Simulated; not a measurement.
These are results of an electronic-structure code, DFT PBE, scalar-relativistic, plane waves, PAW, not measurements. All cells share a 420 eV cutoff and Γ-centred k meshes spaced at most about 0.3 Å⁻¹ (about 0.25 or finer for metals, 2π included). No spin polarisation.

These are static total energies at zero pressure.

Question: Which of these relaxed structures of BeCl3 is the lowest in energy?
A.

```xyz
8
Lattice="5.7851 0.0000 0.0000 -2.8926 5.0101 0.0000 0.0000 0.0000 5.0230" Properties=species:S:1:pos:R:3 pbc="T T T"
Be    0.0000    3.3400    1.2557
Be    2.8926    1.6700    3.7672
Cl    1.9783    0.0000    0.0000
Cl    0.9891    1.7133    2.5115
Cl   -0.9891    1.7133    0.0000
Cl    3.8068    0.0000    2.5115
Cl    1.9034    3.2968    0.0000
Cl   -1.9034    3.2968    2.5115
```

B.

```xyz
4
Lattice="4.4906 0.0000 0.0000 0.0000 4.4906 0.0000 0.0000 0.0000 4.4906" Properties=species:S:1:pos:R:3 pbc="T T T"
Be    0.0000    0.0000    0.0000
Cl    2.2453    0.0000    0.0000
Cl    0.0000    2.2453    0.0000
Cl    0.0000    0.0000    2.2453
```

Answer: A. The other, B, lies 18 meV/atom higher. Forms: A P6_322; B ReO3 type, Pm-3m. Counting Cl atoms around Be (those within 1.25 times the shortest such distance or 1.15 times the sum of covalent radii): A has Be 6; B has Be 6. Both come from invented guesses.

The k mesh leaves some 4 meV/atom of noise in the energy of each metallic cell. In Pm-3m an odd number of electrons in the primitive cell allows no gap without spin; a larger cell or a magnetic state could open one. A magnetic state wasn't ruled out in cells without spin, among them P6_322, Pm-3m. Cells relaxed within their symmetry can be saddle points. Some types were kept out of the candidates beforehand, so the set may lack a known form.
